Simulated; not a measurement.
# Zn started on a Ga site in zincblende GaAs, 64 atoms, charge −2

All numbers come from an electronic-structure code (PAW, plane waves, no spin–orbit coupling) at the single k point (¼, ¼, ¼) without its symmetry partners. The atoms were relaxed with PBEsol in a fixed cell; other functionals are single points on those atoms unless said otherwise. The valence top and gap of the host come from its small cell on a dense mesh, with the band extrema sought between the mesh points, lined up by the mean potential, PBEsol gap 0.42 eV, r²SCAN gap 0.99 eV. The charge correction uses an assumed dielectric constant of 12.9.

Relaxed structure:

```
CELL_PARAMETERS angstrom
11.32000 0.00000 0.00000
0.00000 11.32000 0.00000
0.00000 0.00000 11.32000
ATOMIC_POSITIONS crystal
Ga 0.99998 0.99987 0.99961
Ga 0.00012 0.00003 0.50024
Ga 0.00009 0.50044 0.99984
Ga 0.99993 0.49992 0.49967
Ga 0.50050 0.00008 0.99986
Ga 0.50001 0.99983 0.49968
Ga 0.49998 0.49994 0.99959
Ga 0.25055 0.25049 0.00030
Ga 0.25126 0.25114 0.50229
Ga 0.25033 0.74961 0.99939
Ga 0.25091 0.74903 0.49748
Ga 0.74970 0.25022 0.99935
Ga 0.74911 0.25079 0.49745
Ga 0.74955 0.74945 0.99987
Ga 0.74886 0.74872 0.50192
Ga 0.25048 0.00045 0.25032
Ga 0.25029 0.99958 0.74944
Ga 0.25118 0.50248 0.25099
Ga 0.25083 0.49764 0.74887
Ga 0.74966 0.99955 0.25004
Ga 0.74948 0.00003 0.74930
Ga 0.74900 0.49759 0.25064
Ga 0.74879 0.50212 0.74855
Ga 0.00046 0.25049 0.25026
Ga 0.99959 0.25028 0.74939
Ga 0.99957 0.74962 0.25001
Ga 0.00006 0.74948 0.74925
Ga 0.50251 0.25121 0.25095
Ga 0.49766 0.25086 0.74881
Ga 0.49765 0.74905 0.25062
Ga 0.50217 0.74881 0.74856
Zn 0.49992 0.49992 0.49971
As 0.12549 0.12545 0.12526
As 0.12514 0.12512 0.62513
As 0.12514 0.62532 0.12491
As 0.12617 0.62512 0.62493
As 0.62537 0.12513 0.12492
As 0.62515 0.12614 0.62493
As 0.62514 0.62512 0.12594
As 0.62351 0.62350 0.62328
As 0.37572 0.37572 0.12616
As 0.37679 0.37681 0.62404
As 0.37536 0.87568 0.12474
As 0.37545 0.87451 0.62491
As 0.87566 0.37535 0.12475
As 0.87452 0.37543 0.62489
As 0.87519 0.87518 0.12504
As 0.87529 0.87529 0.62480
As 0.37573 0.12636 0.37545
As 0.37537 0.12495 0.87545
As 0.37682 0.62423 0.37657
As 0.37544 0.62512 0.87426
As 0.87569 0.12493 0.37512
As 0.87518 0.12526 0.87490
As 0.87451 0.62509 0.37515
As 0.87531 0.62499 0.87505
As 0.12642 0.37563 0.37546
As 0.12498 0.37530 0.87547
As 0.12497 0.87561 0.37515
As 0.12534 0.87509 0.87492
As 0.62426 0.37675 0.37663
As 0.62518 0.37536 0.87426
As 0.62518 0.87443 0.37518
As 0.62503 0.87524 0.87511
```

Chemical potentials μ are those of reference phases of the elements at zero temperature by the same functional (the usual solids, diamond for C, grey Sn, and the molecules H2, N2, O2, F2, Cl2, Br2 and S8).

| functional | E(defect) − E(host) − Σ nμ + q·E_VBM (eV) | monopole (eV) | alignment (eV) | formation energy at E_F = VBM (eV) | moment (μB) | wall time, shared host |
| --- | --- | --- | --- | --- | --- | --- |
| PBEsol | 1.58 | 0.56 | -0.08 | 2.06 | 0.7 | 7.3 s on NVIDIA GB200 (relaxation) |

(1) Estimate the formation energy and moment that r²SCAN gives on these atoms.

(2) How does the monopole term follow by hand for this cubic cell?

r²SCAN one-electron levels near the gap (the ten most localised at most), from the host's valence top, not corrected for the charge's images:

```
level (eV)  spin  filling  atoms sharing it  element of the atom with most weight
     -0.26  down     1.00              48.0                                spread
     -0.26  down     1.00              48.0                                spread
     -0.26    up     1.00              48.1                                spread
     -0.26    up     1.00              48.1                                spread
```

The charge may sit partly in a band of the host, at the cell's one k point and not at the band edge; then the formation energy is too high and the charge correction doesn't apply as it stands.

All elements are taken at their own reference at once; growth conditions shift these energies, within the limits that competing phases set.

One k point and a cell of this size can leave errors of several tenths of an eV in such numbers.

Results:

(1) 2.62 eV at E_F = VBM (2.14 eV before the monopole term 0.56 eV and the alignment -0.08 eV), moment 1.0 μB.

(2) q²·α·e²/(4πε₀)/(2εL) with the Madelung constant α = 2.837 and e²/4πε₀ = 14.40 eV·Å: 4 × 2.837 × 14.40 / (2 × 12.9 × 11.320) = 0.56 eV.
